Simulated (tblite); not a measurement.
## A script for ZnSnSb2 (GFN2-xTB)

These are simulated results from tblite 0.8.0, not measurements. The cell was built from a prototype and was relaxed with r2SCAN in plane waves (unnamed code). It may be hypothetical. All runs are without spin polarisation.

Space group P-4m2 (No. 115), tetragonal; a = 4.488 Å, c = 6.271 Å in the conventional setting, 31.57 Å³ an atom. Zn has 4 Sb at 2.64 Å; Sb has 2 Zn at 2.64 Å and 2 Sn at 2.84 Å; Sn has 4 Sb at 2.84 Å.

tblite solves periodic systems at the zone centre alone, so the script builds a cluster of 2×2×2 conventional cells (32 atoms), which folds in a coarse mesh of k points.

Input script:

```python
import json
from ase import Atoms
from ase.build import make_supercell
from ase.units import Bohr, GPa, Hartree
from tblite.interface import Calculator

atoms = Atoms(['Zn', 'Sb', 'Sn', 'Sb'],
              cell=[[4.487501, 0.0, -0.0], [0.0, 4.487501, 0.0], [-0.0, 0.0, 6.270685]],
              scaled_positions=[[0.0, 0.0, 0.0], [0.0, 0.5, 0.222514], [0.5, 0.5, 0.5], [0.5, 0.0, 0.777486]],
              pbc=True)
cluster = make_supercell(atoms, [[2, 0, 0], [0, 2, 0], [0, 0, 2]])
calc = Calculator('GFN2-xTB', cluster.numbers, cluster.positions / Bohr, lattice=cluster.cell[:] / Bohr, periodic=cluster.pbc)
calc.set('temperature', 0.02 / Hartree)
calc.set('max-iter', 150)
res = calc.singlepoint()
levels = res.get('orbital-energies') * Hartree
nv = round(res.get('orbital-occupations').sum() / 2)
cells = len(cluster) // len(atoms)
out = {'energy_per_cell': res.get('energy') * Hartree / cells, 'homo': levels[nv - 1], 'lumo': levels[nv],
       'stress': (-res.get('virial') * Hartree / cluster.get_volume() / GPa).tolist(), 'charges': res.get('charges')[:len(atoms)].tolist(), 'electrons': 2 * nv / cells}
json.dump(out, open('results.json', 'w'))
for key, value in out.items():
    print(key, value)
```

Command: `python run.py`. It took 3.3 s on 1 thread of Arm Neoverse V2, on a shared host, peak memory 0.099 GiB.

What it printed:

```
------------------------------------------------------------
  cycle        total energy    energy error   density error
------------------------------------------------------------
      1     -56.81397836822  -5.6935801E+01   7.8181706E-01
      2     -56.93840733352  -1.2442897E-01   4.7368105E-01
      3     -46.37029058564   1.0568117E+01   8.7125611E-01
      4     -55.04288343455  -8.6725928E+00   6.3522995E-01
      5      24.11571160610   7.9158595E+01   1.2739748E+00
      6     -56.71625530828  -8.0831967E+01   5.6652967E-01
      7     -56.18959243213   5.2666288E-01   5.5285074E-01
      8     -56.06069695373   1.2889548E-01   8.2086824E-01
      9     -53.86214222974   2.1985547E+00   9.7668264E-01
     10     -57.73319195521  -3.8710497E+00   3.1531092E-01
     11     -57.73958513478  -6.3931796E-03   3.1571756E-01
     12     -57.90172163140  -1.6213650E-01   3.2535744E-01
     13     -58.00348438956  -1.0176276E-01   2.9278211E-01
     14     -57.72479029811   2.7869409E-01   2.9819507E-01
     15     -57.40956237794   3.1522792E-01   5.1590719E-01
     16     -57.07630920732   3.3325317E-01   6.1479683E-01
     17     -57.31654692881  -2.4023772E-01   5.8642135E-01
     18     -57.82355274443  -5.0700582E-01   4.5479574E-01
     19     -58.21003506191  -3.8648232E-01   2.2626013E-01
     20     -58.20037974486   9.6553170E-03   2.3423171E-01
     21     -58.19858897702   1.7907678E-03   2.3379701E-01
     22     -58.13350519554   6.5083781E-02   2.4017163E-01
     23     -58.15844321350  -2.4938018E-02   2.4667544E-01
     24     -58.14484282589   1.3600388E-02   2.4560212E-01
     25     -58.08929671662   5.5546109E-02   2.5570825E-01
     26     -58.10404922170  -1.4752505E-02   2.5589388E-01
     27     -58.07017766895   3.3871553E-02   2.5989641E-01
     28     -58.02871929509   4.1458374E-02   2.7781231E-01
     29     -58.03271589296  -3.9965979E-03   2.7909518E-01
     30     -58.01370325904   1.9012634E-02   2.7755526E-01
     31     -58.02022301243  -6.5197534E-03   2.7727078E-01
     32     -57.99147781421   2.8745198E-02   2.7434435E-01
     33     -58.00513507009  -1.3657256E-02   2.7514800E-01
     34     -58.01141114454  -6.2760744E-03   2.8030094E-01
     35     -58.02164066692  -1.0229522E-02   2.8051787E-01
     36     -58.02514906593  -3.5083990E-03   2.8357114E-01
     37     -58.02316825328   1.9808126E-03   2.8589111E-01
     38     -58.02958913512  -6.4208818E-03   2.8095324E-01
     39     -58.03522978585  -5.6406507E-03   2.8120580E-01
     40     -58.03403563565   1.1941502E-03   2.7650375E-01
     41     -58.03627855580  -2.2429202E-03   2.7517926E-01
     42     -58.03637404661  -9.5490803E-05   2.7516655E-01
     43     -58.05204723097  -1.5673184E-02   2.6777009E-01
     44     -58.06114571806  -9.0984871E-03   2.6274418E-01
     45     -58.06129137615  -1.4565809E-04   2.6262333E-01
     46     -58.05901518912   2.2761870E-03   2.6333190E-01
     47     -58.06245507698  -3.4398879E-03   2.4389317E-01
     48     -58.06081557468   1.6395023E-03   2.3690212E-01
     49     -58.07326365051  -1.2448076E-02   2.3321910E-01
     50     -58.07704067809  -3.7770276E-03   2.3235438E-01
[... 5 lines left out ...]
     56     -58.19038060679   1.1655511E-02   2.4422125E-01
     57     -58.18696769318   3.4129136E-03   2.4296945E-01
     58     -58.18745911521  -4.9142203E-04   2.4142477E-01
     59     -58.17810899456   9.3501206E-03   2.5013002E-01
     60     -58.16592171204   1.2187283E-02   2.5770173E-01
     61     -58.18778314134  -2.1861429E-02   2.3000551E-01
     62     -58.19287600992  -5.0928686E-03   2.2864850E-01
     63     -58.18843018864   4.4458213E-03   2.2635517E-01
     64     -58.20849533212  -2.0065143E-02   2.2993887E-01
     65     -58.21585761717  -7.3622850E-03   2.3599874E-01
     66     -58.22328265310  -7.4250359E-03   2.5815166E-01
     67     -58.19411963561   2.9163017E-02   2.5799784E-01
     68     -58.18772187106   6.3977646E-03   2.3811958E-01
     69     -58.19148157371  -3.7597027E-03   2.2647212E-01
     70     -58.18363045844   7.8511153E-03   2.2593346E-01
     71     -58.17096260912   1.2667849E-02   2.2191741E-01
     72     -58.18958085210  -1.8618243E-02   2.0119535E-01
     73     -58.19701514712  -7.4342950E-03   1.9058708E-01
     74     -58.20865340616  -1.1638259E-02   1.7570255E-01
     75     -58.20182680835   6.8265978E-03   1.7760683E-01
     76     -58.19846384584   3.3629625E-03   1.7332868E-01
     77     -58.22214681196  -2.3682966E-02   1.5667056E-01
     78     -58.26765644037  -4.5509628E-02   1.4192584E-01
     79     -58.26921554771  -1.5591073E-03   1.4252871E-01
     80     -58.27974360669  -1.0528059E-02   1.2370357E-01
     81     -58.28778686859  -8.0432619E-03   1.0765402E-01
     82     -58.28789452389  -1.0765530E-04   1.0793288E-01
     83     -58.29055576948  -2.6612456E-03   1.1234342E-01
     84     -58.29527600801  -4.7202385E-03   9.8137924E-02
     85     -58.29637939486  -1.1033869E-03   9.9364081E-02
     86     -58.29840081819  -2.0214233E-03   1.1775016E-01
     87     -58.29946004953  -1.0592313E-03   1.2752964E-01
     88     -58.30051681804  -1.0567685E-03   1.2946229E-01
     89     -58.30690530823  -6.3884902E-03   1.6357234E-01
     90     -58.30600020213   9.0510610E-04   1.6770372E-01
     91     -58.30760145188  -1.6012497E-03   1.6986895E-01
     92     -58.30832896343  -7.2751155E-04   1.7501561E-01
     93     -58.30812389859   2.0506485E-04   1.7319649E-01
     94     -58.30869887851  -5.7497993E-04   1.8237519E-01
     95     -58.30723370737   1.4651711E-03   1.7339978E-01
     96     -58.30276994826   4.4637591E-03   1.5818144E-01
     97     -58.30245824186   3.1170641E-04   1.5906528E-01
     98     -58.30023246900   2.2257729E-03   1.5020626E-01
     99     -58.29965854497   5.7392404E-04   1.4501803E-01
    100     -58.29952885732   1.2968765E-04   1.4188325E-01
    101     -58.29934621616   1.8264116E-04   1.2844726E-01
    102     -58.29956348374  -2.1726757E-04   1.2737039E-01
    103     -58.29978570187  -2.2221813E-04   1.2242731E-01
    104     -58.29946143626   3.2426561E-04   1.0888695E-01
    105     -58.29875162011   7.0981615E-04   1.0619072E-01
    106     -58.29886393676  -1.1231665E-04   1.0569027E-01
    107     -58.29757450490   1.2894319E-03   9.8940855E-02
    108     -58.29619347464   1.3810303E-03   9.3004327E-02
    109     -58.29642009762  -2.2662298E-04   9.3501107E-02
    110     -58.29609836200   3.2173562E-04   9.1851684E-02
    111     -58.29569539964   4.0296236E-04   9.0976406E-02
    112     -58.29547359011   2.2180953E-04   9.0489045E-02
    113     -58.29494434309   5.2924702E-04   8.8845776E-02
    114     -58.29464597832   2.9836477E-04   8.8443713E-02
    115     -58.29603591827  -1.3899400E-03   9.1555909E-02
    116     -58.29598190688   5.4011391E-05   9.0610360E-02
    117     -58.29737251840  -1.3906115E-03   9.5646237E-02
    118     -58.29721432272   1.5819568E-04   9.5205458E-02
    119     -58.29719374591   2.0576808E-05   9.5679329E-02
    120     -58.29661892449   5.7482143E-04   9.3127816E-02
    121     -58.29520135934   1.4175651E-03   8.7471234E-02
    122     -58.29499535264   2.0600670E-04   8.5639667E-02
    123     -58.29479124879   2.0410385E-04   8.5167081E-02
    124     -58.29368974382   1.1015050E-03   8.2568874E-02
    125     -58.29374043044  -5.0686620E-05   8.2433634E-02
    126     -58.29290813418   8.3229626E-04   8.2366910E-02
    127     -58.29217735692   7.3077727E-04   8.2118205E-02
    128     -58.29187731190   3.0004502E-04   8.2592383E-02
    129     -58.29175136812   1.2594378E-04   8.3027160E-02
    130     -58.29225018531  -4.9881719E-04   8.2416785E-02
    131     -58.29213827788   1.1190743E-04   8.2555057E-02
    132     -58.29237873557  -2.4045769E-04   8.1769714E-02
    133     -58.29278236688  -4.0363132E-04   8.1599458E-02
    134     -58.29202616517   7.5620171E-04   8.2325169E-02
    135     -58.29180261293   2.2355224E-04   8.3137873E-02
    136     -58.29179777193   4.8410000E-06   8.3146343E-02
    137     -58.29251520432  -7.1743239E-04   8.2437397E-02
    138     -58.29241555351   9.9650811E-05   8.2853597E-02
    139     -58.29344736520  -1.0318117E-03   8.2327689E-02
    140     -58.29735482977  -3.9074646E-03   9.1685959E-02
    141     -58.29699269138   3.6213839E-04   9.0350835E-02
    142     -58.29739840616  -4.0571477E-04   9.2339415E-02
    143     -58.29740963361  -1.1227455E-05   9.2385699E-02
    144     -58.29617488798   1.2347456E-03   8.7871328E-02
    145     -58.29487499840   1.2998896E-03   8.4918172E-02
    146     -58.29487099237   4.0060300E-06   8.4906973E-02
    147     -58.29356710579   1.3038866E-03   8.3398402E-02
    148     -58.29245783609   1.1092697E-03   8.3218150E-02
    149     -58.29243590016   2.1935927E-05   8.3675585E-02
    150     -58.29238442141   5.1478753E-05   8.3263828E-02
------------------------------------------------------------

 total:                                   2.746 sec
tblite.exceptions.TBLiteRuntimeError: SCF not converged in 150 cycles
```

The self-consistent cycle didn't converge within its limit, so this run gives no property of the crystal.

xTB was fitted mostly to molecules, and a small cluster samples few k points, so gaps, pressures and kinks along a curve can be far from a solid's.

No spin-orbit coupling is included; it can move band edges with weight on the heavy atoms by tenths of an eV.
